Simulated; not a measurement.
# Ge2Se2 slab: levels of theory, part 2 of 2

Aim: for Ge2Se2 slab, compare levels of theory; the runs are relaxing the atoms and single point.

DFT PBE+D3(BJ), scalar-relativistic, plane waves, PAW, and further levels as typed in the inputs.

### Step 3. Single point: PBE, mesh 5×5×1

It takes the final geometry of step 2.

A dipole layer in the vacuum cancels the field that periodic copies would set up if the slab's two faces differ.

The input, input.yaml:

```yaml
crystal:
  lattice:
    - [3.83, 0.0, 0.0]
    - [0.0, 4.38, 0.0]
    - [0.0, 0.0, 16.78382]
  atoms:
    - { symbol: Ge, position: [0.75, 0.9019010625, 0.4264705748] }
    - { symbol: Se, position: [0.25, 0.4950989375, 0.4239385702] }
    - { symbol: Se, position: [0.75, -0.0049010625, 0.5760614298] }
    - { symbol: Ge, position: [0.25, 0.4019010625, 0.5735294252] }
scf:
  occupations: { method: fixed }
  n_extra_bands: 4
output:
  eigenvalues: true
kpoints:
  mp_grid: { grid: [5, 5, 1] }
efield:
  axis: 3
  dipole_correction: true
hamiltonian:
  xc: pbe
```

Launch:

```sh
> dft run input.yaml --threads 8 --pin off --max-ram 22528MiB --backend cpu --events-out ev --progress --plain --runs-dir out
```

What it wrote, shortened:

```text
Warning: RAYON_NUM_THREADS=8 ignored (pool sized by the plan → 8); use --threads N
scf.n_extra_bands = 4 over 30 filled bands (N_el = 60.0): the run solves 34 bands
[...]
Pseudopotentials: kind: paw
Pseudopotential: Ge, paw, valence charge 14, recommended cutoff 420 eV (normal), Ge.paw
Pseudopotential: Se, paw, valence charge 16, recommended cutoff 420 eV (normal), Se.paw
Functional definition: PBE
[...]
Crystal: 4 atoms, lattice volume = 281.555 Å³
Basis set: ecut = 420 eV, 5527 PW (Γ)
Bands: 34, of which v1, the nominal top of the filled ones, is band 30 counted from 1 (29 counted from 0)
Symmetry: 2 space group operations
k-points: 9 of 25 (time reversal used)
[...]
SCF iter   1: F=—  HF=-19528.909109 eV  |F-HF|=—  |Δ(HF+E_count)|=         —  Δρ=1.41e-3  dr2=1.72e-2  ethr=1.77e-3  p=0.000 e·Å  D=7.61e-14 V/Å  ΔV_dip=-0.00 eV  dr2_dipole=8.14e-9  V_vac-E_F(+/−)=4.65/4.65 eV  ⟨swp⟩=5.1  Hψ=1035  notcnv=0  defer=16
[...]
density mixer auto → msr1: gapped (density of states about μ 0.15 of a free-electron gas's, 42 screened modes)
[...]
SCF iter   8: F=-19528.904739 eV  HF=-19528.904739 eV  |F-HF|=3.88e-8  |Δ(HF+E_count)|=   1.69e-7  Δρ=3.23e-6  dr2=6.41e-8  ethr=1.67e-10  p=-0.000 e·Å  D=-1.36e-5 V/Å  ΔV_dip=0.00 eV  dr2_dipole=1.51e-8  V_vac-E_F(+/−)=4.35/4.35 eV  ⟨swp⟩=7.0  Hψ=1089  notcnv=0
[...]
SCF converged after 8 iterations
Free energy (F): -19528.904739 eV
[...]
E sigma→0 (E₀):  -19528.904739 eV
Fermi energy:    -0.047469 eV
Dipole field:    D = 0.000126 V/Å  (p = 0.000195 e·Å, saw-weighted, corrected)
Work function:   Φ+ = 4.3441 eV   Φ− = 4.3462 eV
Levels:          The Fermi level and band energies are counted from a zero that moves with the ramp; work functions are not
[...]
--- Band table (eV; the first three rows and the last of 9) ---
[...]
```

Run time: 1.6 s. Hardware: 8 threads of Intel Xeon Platinum 8259CL at 2.50GHz (Skylake/Cascade Lake), shared host; peak memory 0.78 GiB.

### Step 4. Single point: HSE06

It takes the final geometry of step 2. The density is read from an earlier step.

input.yaml, as its differences from that of step 3:

```diff
@@ -21,2 +21,8 @@
 hamiltonian:
-  xc: pbe
+  xc: hse06
+checkpoint:
+  read: start.run
+  write: ck
+  compress: false
+  write_wavefunctions: false
+  write_every: 100000
```

Launch:

```sh
> dft run input.yaml --threads 8 --pin off --max-ram 22528MiB --backend cpu --events-out ev --progress --plain --runs-dir out
```

What it wrote, shortened:

```text
Warning: checkpoint.read: hamiltonian.xc differs: saved pbe, current hse06; the SCF iterates under this deck's functional from the saved state
Warning: RAYON_NUM_THREADS=8 ignored (pool sized by the plan → 8); use --threads N
scf.n_extra_bands = 4 over 30 filled bands (N_el = 60.0): the run solves 34 bands
[...]
[... 3 set-up lines as earlier in the session ...]
Functional definition: HSE06
[...]
davidson cushion auto → on  (no smearing: the cushion is to keep the highest requested band from converging to the state above it; pin scf.eigensolver.cushion to override)
Crystal: 4 atoms, lattice volume = 281.555 Å³
Basis set: ecut = 420 eV, 5527 PW (Γ)
Bands: 34, of which v1, the nominal top of the filled ones, is band 30 counted from 1 (29 counted from 0)
[... 1 set-up line as earlier in the session ...]
k-points: 9 of 25 (time reversal used)
[...]
SCF iter   5: F=-19533.335244 eV  HF=-19533.335244 eV  |F-HF|=6.67e-8  |Δ(HF+E_count)|=   5.53e-6  Δρ=3.85e-6  dr2=5.93e-8  ethr=1.84e-10  p=-0.000 e·Å  D=-1.64e-5 V/Å  ΔV_dip=0.00 eV  dr2_dipole=1.36e-8  V_vac-E_F(+/−)=4.62/4.62 eV  ⟨swp⟩=4.7  Hψ=1014  notcnv=0  defer=1
[...]
hybrid outer 2: dexx = +3.248e-6 eV, tail = 2.68e-7 eV, Δε = 2.36e-3 eV (about 1.34e-4 eV left of the loop's levels)
hybrid SCF converged: 2 outer / 13 inner (+2 warm-up), last move |dexx| = 3.25e-6 eV, tail = 2.68e-7 eV
Stability not checked: this state was not tested for a lower state beside it, because the functional holds exact exchange (a hybrid, or Hartree-Fock), whose exchange loop this test does not read (fock_operator; see scf.lower_state_search)
Free energy (F): -19533.335232 eV
Frozen-core exchange: fock
[...]
E sigma→0 (E₀):  -19533.335232 eV
Fermi energy:    -0.319942 eV
Dipole field:    D = 0.000116 V/Å  (p = 0.000180 e·Å, saw-weighted, corrected)
Work function:   Φ+ = 4.6233 eV   Φ− = 4.6252 eV
Levels:          The Fermi level and band energies are counted from a zero that moves with the ramp; work functions are not
[...]
--- Band table (eV; the first three rows and the last of 9) ---
[...]
```

Wall time 32 s (8 threads of Intel Xeon Platinum 8259CL at 2.50GHz (Skylake/Cascade Lake), shared host); peak memory 4.1 GiB.

### Step 5. The runs side by side

The summary covers parts 1 to 2.

```
step       level  k mesh  energy (eV)  gap on the mesh (eV)   time
   2  PBE+D3(BJ)   8×8×1   -19529.854                  0.95   16 s
   3         PBE   5×5×1   -19528.905                  0.87  1.6 s
   4       HSE06   5×5×1   -19533.335                  1.32   32 s
```

Totals of different systems or levels have different zeros; only balanced differences at one level mean anything.

**Reading.** The rows set the runs side by side; convergence of the settings was not tested in this session.
